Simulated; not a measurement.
A relaxed cell of CaTb₂F₂ is given with its symmetry left out. The cell was found from a structure generator's guess, not taken from experiment.

The calculation used an electronic-structure code, DFT PBE, scalar-relativistic, plane waves, PAW, and for the lanthanide a 4f-in-core norm-conserving potential. Cutoff 690 eV, Γ-centred mesh, Gaussian smearing, no spin polarisation.

```
Ca Tb F
1.0
     3.90676    0.00000    0.00000
    -1.95338    3.38335    0.00000
     0.00000    0.00000   20.58763
Ca Tb F
2 4 4
Direct
  0.00000 0.00000 0.50000
  0.00000 0.00000 0.00000
  0.66667 0.33333 0.33588
  0.33333 0.66667 0.83588
  0.66667 0.33333 0.16412
  0.33333 0.66667 0.66412
  0.33333 0.66667 0.33294
  0.66667 0.33333 0.83294
  0.33333 0.66667 0.16706
  0.66667 0.33333 0.66706
```

Energies over the elements count from the elements' standard structures at the same level (F₂ as a molecule), with no fitted energy shifts.

(1) Find its symmetry and describe it.

(2) How far does it lie from the elements in energy?

(3) Is it a metal?

(4) From what recipe could a structure generator have reached it?

## Answers

(1) P6_3/mmc (No. 194). Conventional cell: a = 3.907 Å, c = 20.588 Å. Ca has 6 Ca at 3.91 Å, 6 Tb at 4.06 Å and 6 F at 4.11 Å; Tb is surrounded by 3 F at 2.26 Å, 1 Tb at 3.54 Å, 6 Tb at 3.91 Å and 3 Ca at 4.06 Å; F has 3 Tb at 2.26 Å, 1 F at 3.42 Å, 6 F at 3.91 Å and 3 Ca at 4.11 Å.

(2) −1.80 eV/atom.

(3) Yes, bands cross the Fermi level on the 12×12×2 mesh.

(4) One such recipe: species swapped into a database cell of EuIn2As2 (P6_3/mmc, No. 194). Other recipes can lead to the same cell.

The last run used a 12×12×2 mesh (in the run's order of axes) for its 10-atom cell and Gaussian smearing of 0.10 eV. A structure relaxed within its symmetry needn't be a true minimum. Another cell of the same search, in I4_1/amd, lies 107 meV/atom lower, so this cell isn't the stable form at this level.

The lanthanide is trivalent by construction, without f bands, f moments or other valences. The reference runs of the other elements, and any phases without the lanthanide, used 420 eV, which shifts energies against them by under 10 meV/atom. The lanthanide's reference is the lowest of its hcp, dhcp and fcc cells.

Cost: 3 of the runs behind this (PBE cell relaxation; inputs of 10 atoms) took 5.8 to 20 min of wall time each, on one thread of Arm Neoverse N1. Launch command: `dft run input.yaml --threads 1 --pin off --max-ram 2816MiB --backend cpu --events-out ev --progress --plain --runs-dir out`. The hosts were shared with other jobs. The program was a development build.
